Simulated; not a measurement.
The elements of this relaxed trial crystal are hidden behind letters.

```
lattice vectors (Å)
  -1.4193    4.3242    2.0676
   1.4193   -4.3242    2.0676
   1.4193    4.3242   -2.0676
fractional positions
X 0.3318 0.0033 0.3285
X 0.6749 0.0033 0.6715
Z 0.0078 0.0078 0.0000
Q 0.4687 0.2797 0.1890
Q 0.0907 0.2797 0.8110
Q 0.6762 0.1762 0.5000
```

Method: DFT PBE, scalar-relativistic, plane waves, PAW. Cutoff 420 eV, Γ-centred 10×10×10 mesh (6-atom cell), Gaussian smearing of 0.02 eV, no spin polarisation.

```
Space group                                 : Imm2 (No. 44)
Conventional cell                           : a = 2.839 Å, b = 8.648 Å, c = 4.135 Å
Volume per atom                             : 8.46 Å³
Density                                     : 4.30 g/cm³
Formation energy                            : −2.237 eV/atom
Gap on the 10×10×10 mesh of the 6-atom cell : 3.19 eV
```

Energies are uncorrected and count from the elements' standard states at the same level.

Question: X is an s-block element of period 2, Z is a d-block element of period 4 and Q is a p-block element of period 2. Which elements are they?

Answer: X = Be, Z = Zn, Q = O, so the formula is Be2ZnO3. Density times volume gives a mean mass of 4.30 × 8.46/1.6605 = 21.9 u per atom, and this set has 21.9 u. Among the elements that the hints allow, noble gases aside, only these give it. Around Be lie 4 O at 1.65–1.70 Å; Zn is surrounded by 4 O at 1.97–1.98 Å; O on a site of symmetry m has 3 Be at 1.66–1.70 Å and 1 Zn at 1.98 Å; 1 more site not described.

Kohn–Sham gaps at this level usually fall short of measured ones. A later test with randomly moved atoms came back to the same energy, though modes that don't fit the test's cell weren't probed. Another cell of the same search, in Cmc2_1, lies 34 meV/atom lower, so this cell isn't the stable form at this level.

Timing: 3 of the runs behind this (PBE cell relaxation; inputs of 6 to 12 atoms) took 18 to 71 s of wall time each, on one thread of Intel Xeon Platinum 8488C (Sapphire Rapids). Launch command: `dft run input.yaml --threads 1 --pin off --max-ram 2560MiB --backend cpu --events-out ev --progress --plain --runs-dir out`. The hosts were shared, and the program was a development build.
